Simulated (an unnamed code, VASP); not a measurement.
# B9HN10: VASP beside the unnamed code

```
CELL_PARAMETERS angstrom
7.53000 0.00000 0.00000
-3.76500 6.52117 0.00000
0.00000 0.00000 13.00000
ATOMIC_POSITIONS crystal
B 0.98573 0.00119 0.07305
B 0.98304 0.33181 0.06590
B 0.97558 0.66066 0.07699
B 0.32078 0.00795 0.10572
B 0.31654 0.33091 0.06911
B 0.31921 0.66090 0.07540
B 0.65060 0.00169 0.07350
B 0.64893 0.33106 0.07057
B 0.65017 0.66541 0.07278
N 0.20521 0.11271 0.07609
N 0.20590 0.44327 0.06441
N 0.20095 0.76732 0.09267
N 0.54214 0.11259 0.07830
N 0.53933 0.44426 0.07139
N 0.53897 0.77715 0.07553
N 0.87267 0.11067 0.06715
N 0.87155 0.44297 0.06612
N 0.87235 0.77696 0.07470
N 0.24254 0.87252 0.20085
H 0.35328 0.84689 0.23209
```

Alike in both runs: functional PBE; k mesh 2 × 2 × 1; occupations gaussian, width 0.02 eV; no spin polarisation.

The unnamed code relaxed the structure, and its values are those at the end. VASP's run is a single point on that final structure, the one shown.

|  | VASP | unnamed code |
| --- | --- | --- |
| version | VASP 6.6.1 | unnamed code |
| potentials or method | VASP PAW PBE potentials, release 64 (B, N, H) | scalar-relativistic, plane waves, PAW |
| plane-wave cutoff (eV) | 520 | 420 |
| valence electrons in the cell | 78 | 78 |

The unnamed code gave:

| Item | Value |
| --- | --- |
| rms of the force components (eV/Å) | 0.010 |

**Question.** What did VASP give for the same quantities?

**Answer.** rms of the force components (eV/Å): 0.011.

Caveats: the k mesh is coarse (spacing up to 0.48 Å⁻¹), so the values aren't converged.

Cost of the runs:

- unnamed code: 149 s of wall time on 1 thread (processor not recorded), started by `dft run input.yaml --threads 1 --pin off --max-ram 3072MiB --backend cpu --events-out ev --progress --plain --runs-dir out`.

Each run was timed once on a shared host, so it is rough. The unnamed code's time covers its whole relaxation, of 21 steps. The unnamed code was a development build.
